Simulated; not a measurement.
# GePd: electric field gradients with PBE

Crystal: GePd.

```
Ge Pd
1.0
     3.17167    0.00000    0.00000
     0.00000    3.17167    0.00000
     0.00000    0.00000    3.17167
Ge Pd
1 1
Direct
  0.00000 0.00000 0.00000
  0.50000 0.50000 0.50000
```

The cell was built by a generator and needn't be a form met in nature.

- Program: an electronic-structure code
- Task: electric field gradients
- Functional: PBE
- Potentials or basis: all-electron PAW datasets made for the crystal
- Cutoff: 260 eV (chosen from the basis error)
- k mesh: 8 × 8 × 8
- Occupations: fermi-dirac, width 0.05 eV
- Spin: no spin polarisation

* Pressure: 0.3 GPa
* Band gap on the k mesh: none (metal or under the smearing width)

Levels at points of the mesh, in eV from the Fermi level:
```tsv
k point	band 4	band 5	band 6	band 7	band 8	band 9
(0.00, 0.00, 0.00)	-2.35	-2.35	-2.35	2.29	2.29	2.29
(0.00, 0.00, -0.50)	-3.54	-3.54	-2.28	-1.14	6.35	6.35
(0.00, -0.50, -0.50)	-3.58	-2.98	-2.98	-1.60	-0.48	2.29
(-0.50, -0.50, -0.50)	-5.08	-1.56	-1.56	3.07	3.07	3.07
```

Run time: 15 s on 1 thread of Intel(R) Xeon(R) Processor @ 2.50GHz (Skylake/Cascade Lake) (shared host), peak memory 0.47 GiB.
